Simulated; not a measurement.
## Cr started on a K site in cubic perovskite KTaO3, 40 atoms, charge −1

All numbers below come from an electronic-structure code, DFT, PBEsol, PAW, plane waves.

Command:

```sh
dft run in.yaml --threads 7 --pin off --max-ram 13300MiB --runs-dir r --events-out ev --progress --plain
```

The input less its lattice and atoms:

```yaml
crystal:
  symmetry: { detect: false }
kpoints:
  mp_grid: { grid: [1, 1, 1], shift: [0.25, 0.25, 0.25] }
hamiltonian:
  xc: pbesol
total_charge: -1
scf:
  occupations: { method: fermi_dirac, width: 0.01 }
relax:
  f_tol: 0.03
  max_steps: 80
  escape_saddle: false
  adjacent_minimum: "off"
output:
  forces: true
  eigenvalues: true
  populations: true
  charged_corrections: { epsilon: 200 }
```

Start:

```
K Cr Ta O
1.0
     7.97088    0.00000    0.00000
     0.00000    7.97088    0.00000
     0.00000    0.00000    7.97088
K Cr Ta O
7 1 8 24
Direct
  0.00113 0.00124 0.99790
  0.99724 0.00451 0.50039
  0.99946 0.49724 0.99716
  0.99969 0.50206 0.49845
  0.49501 0.00221 0.99726
  0.50179 0.00243 0.49766
  0.50495 0.49947 0.00241
  0.50236 0.50375 0.49775
  0.25172 0.24911 0.25241
  0.25325 0.25077 0.75040
  0.24861 0.75162 0.25399
  0.25299 0.74882 0.75146
  0.74877 0.24998 0.24788
  0.75058 0.24589 0.74745
  0.74709 0.75150 0.25109
  0.75084 0.75220 0.75103
  0.24686 0.24694 0.99802
  0.24937 0.25019 0.49974
  0.25189 0.75318 0.99509
  0.25150 0.75275 0.49604
  0.75132 0.25135 0.99530
  0.74906 0.24904 0.50089
  0.75236 0.75247 0.99804
  0.75160 0.74516 0.49499
  0.00152 0.25079 0.25328
  0.00632 0.24736 0.74910
  0.00107 0.75043 0.24704
  0.99713 0.75100 0.74775
  0.49821 0.25075 0.24671
  0.50156 0.25064 0.74830
  0.49966 0.74577 0.24923
  0.49716 0.75075 0.74918
  0.25017 0.00091 0.25114
  0.25004 0.00068 0.75019
  0.24788 0.50426 0.25388
  0.24932 0.50308 0.75047
  0.74973 0.99666 0.24839
  0.75185 0.99777 0.74866
  0.75080 0.50020 0.24767
  0.74619 0.50169 0.75327
```

Steps:

| step | energy less the first (eV) | largest force component (eV/Å) |
| --- | --- | --- |
| start | 0.000 | 1.151 |
| 1 | -0.370 | 0.505 |
| 2 | -0.762 | 1.482 |
| 3 | -1.383 | 1.896 |
| 4 | -2.074 | 1.815 |
| 5 | -2.620 | 1.338 |
| 6 | -2.937 | 0.397 |
| 7 | -3.064 | 0.702 |
| 8 | -3.099 | 0.490 |
| 9 | -3.134 | 0.587 |
| 10 | -3.193 | 0.485 |
| 11 | -3.245 | 0.292 |
| 12 | -3.281 | 0.212 |
| 13 | -3.287 | 0.159 |
| 14 | -3.290 | 0.158 |
| 15 | -3.293 | 0.041 |
| 16 | -3.293 | 0.021 |

A structure on the way, about -0.76 eV from the start:

```xyz
40
Lattice="7.9709 0.0000 0.0000 0.0000 7.9709 0.0000 0.0000 0.0000 7.9709" Properties=species:S:1:pos:R:3 pbc="T T T"
K     0.0208    7.9562    0.0018
K     0.0419    7.9439    3.9814
K     7.9669    4.0108    0.0077
K     7.9604    3.9757    3.9800
K     3.9931    7.9425    0.0097
K     3.9525    7.9494    4.0018
K     3.9590    4.0059    7.9342
Cr    4.1887    4.1749    4.0744
Ta    2.0495    2.0339    2.0392
Ta    1.9755    1.9922    6.0117
Ta    1.9755    6.0070    2.0257
Ta    1.9847    5.9617    5.9955
Ta    6.0222    2.0080    1.9820
Ta    5.9459    1.9522    5.9561
Ta    5.9488    5.9858    1.9667
Ta    5.9599    5.9303    5.9446
O     2.0217    2.0339    0.0314
O     2.0728    2.0664    4.0144
O     1.9823    5.9887    7.9539
O     1.9857    5.9944    3.9740
O     5.9876    1.9654    7.9559
O     5.9721    1.9853    3.9759
O     5.9381    5.9546    7.9120
O     5.8855    5.8957    3.9233
O     0.0504    2.0141    2.0087
O     7.9549    1.9916    5.9644
O     7.9669    5.9967    1.9750
O     7.9248    5.9455    5.9264
O     4.0398    2.0618    2.0379
O     3.9651    1.9783    5.9764
O     3.9747    5.9891    1.9758
O     3.9437    5.9114    5.8797
O     2.0328    0.0498    2.0137
O     1.9868    0.0011    5.9698
O     2.0664    4.0357    2.0474
O     1.9811    3.9890    5.9692
O     5.9740    0.0009    1.9825
O     5.9353    7.9233    5.9285
O     5.9738    3.9782    1.9658
O     5.8911    3.9400    5.8802
```

End:

```
K Cr Ta O
1.0
     7.97088    0.00000    0.00000
     0.00000    7.97088    0.00000
     0.00000    0.00000    7.97088
K Cr Ta O
7 1 8 24
Cartesian
  7.9671 7.9691 7.9550
  0.0313 0.0331 3.9735
  7.9672 3.9561 7.9547
  0.0371 3.9427 3.9817
  3.9547 7.9682 7.9543
  3.9410 0.0389 3.9823
  3.9395 3.9416 7.9517
  4.8676 4.8703 4.1470
  1.9802 1.9819 1.9905
  1.9706 1.9722 5.9619
  1.9857 5.9380 2.0146
  1.9635 5.9293 5.9535
  5.9366 1.9874 2.0147
  5.9276 1.9653 5.9535
  5.9944 5.9962 1.9520
  5.9888 5.9907 5.9501
  1.9604 1.9620 7.9610
  1.9513 1.9530 3.9722
  2.1667 5.9514 7.9624
  1.7903 5.9762 3.9707
  5.9496 2.1690 7.9624
  5.9745 1.7916 3.9707
  5.8000 5.8011 7.9588
  6.2213 6.2227 3.9097
  7.9419 1.9953 1.9794
  7.9322 1.9745 5.9741
  0.0104 5.9474 1.8227
  7.9597 5.9201 6.0898
  3.9558 1.9640 1.9633
  3.9412 1.9477 5.9806
  3.9919 5.9078 2.3495
  3.9442 5.8650 5.6809
  1.9935 7.9435 1.9793
  1.9728 7.9340 5.9742
  1.9627 3.9573 1.9635
  1.9457 3.9430 5.9803
  5.9460 0.0123 1.8225
  5.9183 7.9616 6.0898
  5.9058 3.9935 2.3498
  5.8634 3.9460 5.6799
```

The run converged.

Time: 78 s of wall time on 7 threads of a Neoverse-V2 processor, on a host shared with other runs; peak host memory 1.1 GiB.

How much energy did the relaxation gain, and which atom moved most?

3.29 eV in 16 steps, from a start with small random displacements (the gain also holds any tilting of the ideal host); atom 8 (Cr) moved 1.23 Å, the median atom 0.08 Å (drift of the whole cell removed).

The run had no spin, and a state with a moment may lie lower. The one k point has no symmetry partners, which can distort the end along one axis.
